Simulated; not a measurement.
Cu Kα1 powder pattern (kinematic, no thermal factors).
```json
{"2θ (°)": "14.61", "relative intensity": "7"}
{"2θ (°)": "22.00", "relative intensity": "2"}
{"2θ (°)": "28.44", "relative intensity": "22"}
{"2θ (°)": "28.77", "relative intensity": "25"}
{"2θ (°)": "29.47", "relative intensity": "51"}
{"2θ (°)": "30.02", "relative intensity": "8"}
{"2θ (°)": "30.94", "relative intensity": "100"}
{"2θ (°)": "33.26", "relative intensity": "38"}
{"2θ (°)": "34.65", "relative intensity": "19"}
{"2θ (°)": "37.08", "relative intensity": "1"}
{"2θ (°)": "37.78", "relative intensity": "5"}
{"2θ (°)": "39.52", "relative intensity": "21"}
{"2θ (°)": "43.25", "relative intensity": "9"}
{"2θ (°)": "44.86", "relative intensity": "2"}
{"2θ (°)": "45.25", "relative intensity": "18"}
{"2θ (°)": "49.45", "relative intensity": "5"}
{"2θ (°)": "50.16", "relative intensity": "60"}
{"2θ (°)": "50.77", "relative intensity": "2"}
{"2θ (°)": "51.65", "relative intensity": "24"}
{"2θ (°)": "52.54", "relative intensity": "2"}
{"2θ (°)": "55.40", "relative intensity": "1"}
{"2θ (°)": "56.24", "relative intensity": "21"}
{"2θ (°)": "58.62", "relative intensity": "5"}
{"2θ (°)": "58.67", "relative intensity": "3"}
{"2θ (°)": "58.86", "relative intensity": "3"}
{"2θ (°)": "59.26", "relative intensity": "41"}
{"2θ (°)": "59.58", "relative intensity": "2"}
{"2θ (°)": "60.11", "relative intensity": "14"}
{"2θ (°)": "61.16", "relative intensity": "5"}
{"2θ (°)": "61.53", "relative intensity": "8"}
{"2θ (°)": "62.40", "relative intensity": "3"}
{"2θ (°)": "64.00", "relative intensity": "2"}
{"2θ (°)": "64.47", "relative intensity": "1"}
{"2θ (°)": "65.67", "relative intensity": "4"}
{"2θ (°)": "68.35", "relative intensity": "2"}
{"2θ (°)": "69.55", "relative intensity": "2"}
{"2θ (°)": "69.84", "relative intensity": "4"}
{"2θ (°)": "71.43", "relative intensity": "2"}
{"2θ (°)": "73.10", "relative intensity": "2"}
{"2θ (°)": "74.18", "relative intensity": "2"}
{"2θ (°)": "74.87", "relative intensity": "7"}
{"2θ (°)": "78.67", "relative intensity": "8"}
{"2θ (°)": "79.89", "relative intensity": "1"}
{"2θ (°)": "80.72", "relative intensity": "2"}
{"2θ (°)": "80.77", "relative intensity": "2"}
{"2θ (°)": "80.92", "relative intensity": "2"}
{"2θ (°)": "81.55", "relative intensity": "2"}
{"2θ (°)": "82.02", "relative intensity": "11"}
{"2θ (°)": "82.85", "relative intensity": "5"}
{"2θ (°)": "82.94", "relative intensity": "14"}
{"2θ (°)": "83.26", "relative intensity": "7"}
{"2θ (°)": "84.04", "relative intensity": "3"}
{"2θ (°)": "85.90", "relative intensity": "1"}
{"2θ (°)": "86.98", "relative intensity": "3"}
{"2θ (°)": "89.05", "relative intensity": "6"}
{"2θ (°)": "89.45", "relative intensity": "2"}
```

The pattern is computed from a structure relaxed with the program, DFT PBE, scalar-relativistic, plane waves, PAW. No spin polarisation. Its elements are O, Sc, Y.

Question: Give the structure.

Answer: Y3ScO6.
Space group R3m:H (No. 160). a = 3.634 Å, b = 3.634 Å, c = 36.339 Å, α = 90.00°, β = 90.00°, γ = 120.00°
```csv
atom,site,symmetry,x,y,z
Y,3a,3m,0.3333,0.6667,0.0763
Y,3a,3m,0.3333,0.6667,0.3277
Y,3a,3m,0.6667,0.3333,0.1592
Sc,3a,3m,0.0000,0.0000,0.2482
O,3a,3m,0.0000,0.0000,0.3075
O,3a,3m,0.3333,0.6667,0.1387
O,3a,3m,0.3333,0.6667,0.2564
O,3a,3m,0.6667,0.3333,0.0904
O,3a,3m,0.0000,0.0000,0.0312
O,3a,3m,0.0000,0.0000,0.1941
```

A pattern alone doesn't exclude other cells with like lines; this is the one computed.

It was reached by relaxing an invented guess, and it needn't be the stable form of this composition.

Wall time of the runs with 10 atoms in the input, where recorded: PBE cell relaxation, 21 s; PBE single point, 71 s. They ran on 4 threads of Arm Neoverse V1. Launch command: `dft run input.yaml --threads 4 --pin off --max-ram 8192MiB --backend cpu --events-out ev --progress --plain --runs-dir out`. The times give a sense of scale, and aren't a controlled comparison. The hosts were shared with other jobs. The program was a development build.
